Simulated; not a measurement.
## ZrRu: reading a single point

```
Zr Ru
1.0
     3.20852    0.00000    0.00000
     0.00000    3.20852    0.00000
     0.00000    0.00000    3.20852
Zr Ru
1 1
Cartesian
  1.6043 1.6043 1.6043
  0.0000 0.0000 0.0000
```

The numbers come from plane-wave PAW DFT: PBE, no spin polarisation, 420 eV, 10×10×10 Γ-centred k points, fermi-dirac occupations (width 0.1 eV). Nothing was relaxed.

(1) What is the formation energy?

(2) Is there a gap?

(3) What does the stress say?

(4) Give the Bader charges.

Origin: a known structure type with other elements, at an estimated volume, so it need not be a known compound.

## Answers

(1) -0.62 eV an atom against the elements' usual phases (free molecules for gases, crystals otherwise, with no correction for O₂ or N₂), so it is bound against them; other compounds may still compete. Relaxing would lower it.

(2) It is a metal, with about 0.52 states/eV a cell as the mean within 0.25 eV of the Fermi level, mostly Zr d (46 %) and Ru d (39 %).

(3) The pressure is 11.7 GPa (compression positive), so with the atoms held at these fractions the cell would first expand.

(4) Bader charges in e: Zr +1.39, Ru -1.39. In the mean Zr gives up most and Ru takes most.

Time and hardware: the run behind this (2 atoms in its input) took 10 s on one thread (processor not recorded). The program was a development build.
